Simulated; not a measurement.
Ge3N4 under strain: Ge-73 NMR of the central transition

Cell: a structure deposited in the COD, relaxed with PBE at fixed cell and then changed (z compressed by 2 %, ions relaxed).

```xyz
14
Lattice="0.0000 4.1546 4.0715 4.1546 0.0000 4.0715 4.1546 4.1546 0.0000" Properties=species:S:1:pos:R:3 pbc="T T T"
Ge    1.0386    1.0386    1.0179
Ge    1.0386    3.1159    3.0536
Ge    3.1159    3.1159    1.0179
Ge    3.1159    1.0386    3.0536
Ge    4.1546    4.1546    4.0715
Ge    6.2318    6.2318    6.1072
N     7.3425    7.3425    7.1808
N     3.0438    5.2653    5.1451
N     5.1211    5.1211    7.1808
N     5.2653    3.0438    5.1451
N     7.3425    5.1211    5.0335
N     3.0438    3.0438    2.9978
N     5.1211    7.3425    5.0335
N     5.2653    5.2653    2.9978
```

Sites (sets of like atoms) are named by element and the number of their first atom in this list.

The numbers come from a DFT calculation (PBE, plane waves and PAW, scalar-relativistic, 420 eV cutoff, Γ-centred 6×6×6 k-points, Fermi–Dirac smearing 0.02 eV).

Ge-73 has I = 9/2 and Q = -196.0 mb (Pyykkö 2018); at 21.1 T its Larmor frequency is ν₀ = 31.4 MHz. Only the quadrupole interaction is simulated: positions count from each site's isotropic chemical shift, and J coupling is left out, as are shift anisotropy and dipolar coupling, which fast spinning averages.

Q: Give C_Q, η, the quadrupolar product P_Q = |C_Q|(1 + η²/3)^½, the second-order isotropic shift and the breadth of the pattern (fast magic-angle spinning) for each Ge site.

A: 

| site | first shell | C_Q (MHz) | η | P_Q (MHz) | δ_QIS (ppm) | breadth (kHz) |
| --- | --- | --- | --- | --- | --- | --- |
| Ge1 | 6 N at 1.98–2.01 Å | 8.47 | 0.12 | 8.49 | -101 | 7.06 |
| Ge5 | 4 N at 1.90 Å | -3.85 | 0.00 | 3.85 | -20.8 | 1.40 |

δ_QIS = −(ν_Q²/30ν₀²)[I(I+1) − 3/4](1 + η²/3) × 10⁶ ppm with ν_Q = 3|C_Q|/[2I(2I−1)]; it falls as 1/B₀² in ppm, and the breadth as 1/B₀ in kHz.

An axis of threefold or higher order runs through Ge5, so V_zz lies along it and η is zero.

The relaxation (4 steps) took 5.7 s of wall time (20 s of CPU time) and 0.79 GiB at its peak, on 4 threads of AMD EPYC 9R45 (Zen 5) (x86_64; 16 cores open to the job, memory cap 8.0 GiB, no GPU), a shared host with a load of 0.3 a core.
